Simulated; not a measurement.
## Two states of CuNiS$_{2}$

```yaml
crystal:
  lattice:
    - [3.50767, 0.00000, 0.00000]
    - [-1.75383, 3.03773, 0.00000]
    - [0.00000, -4.05030, 12.55942]
  atoms:
    - { symbol: Cu, position: [0.14810, 0.29620, 0.22215] }
    - { symbol: Cu, position: [0.14810, 0.29620, 0.72215] }
    - { symbol: Ni, position: [0.00000, 0.00000, 0.00000] }
    - { symbol: Ni, position: [0.00000, 0.00000, 0.50000] }
    - { symbol: S, position: [0.26570, 0.53140, 0.39855] }
    - { symbol: S, position: [0.26570, 0.53140, 0.89855] }
    - { symbol: S, position: [0.74250, 0.48500, 0.11375] }
    - { symbol: S, position: [0.74250, 0.48500, 0.61375] }
```

Level: r2SCAN, with U_eff = 3.45 eV on Cu d, U_eff = 1.24 eV on Ni d (all-electron-ortho-atomic projectors); 500 eV; 6×6×3 Γ-centred mesh; fermi-dirac occupations (width 0.1 eV); the program, fixed geometry.

State A: Ni3 up, Ni4 up (collinear spin). State B: Ni3 up, Ni4 down (collinear spin).

Compare the two self-consistent states.

State A is lower by 14.1 meV an atom at zero smearing; in free energy at this smearing B lies +11.1 meV an atom from A.

```tsv
state	free energy (meV/atom)	largest moment in a small sphere (μB)	net moment (μB/cell)	gap on mesh (eV)	pressure (GPa)	largest force (eV/Å)
A	0.0	1.22	2.14	metal	-6.4	0.56
B	11.1	1.21	0.00	metal	-6.3	0.58
```

Origin: a known structure type with other elements, at an estimated volume, so it need not be a known compound. Caveats: another magnetic order, which this cell may not hold, can open a gap; the k mesh is coarse if the cell is a metal.

Time and hardware: of two timed runs behind this (inputs of 8 atoms), the shorter needed 7.4 min of wall time and the longer 8.2 min, on one thread (processor not recorded). The program was a development build.
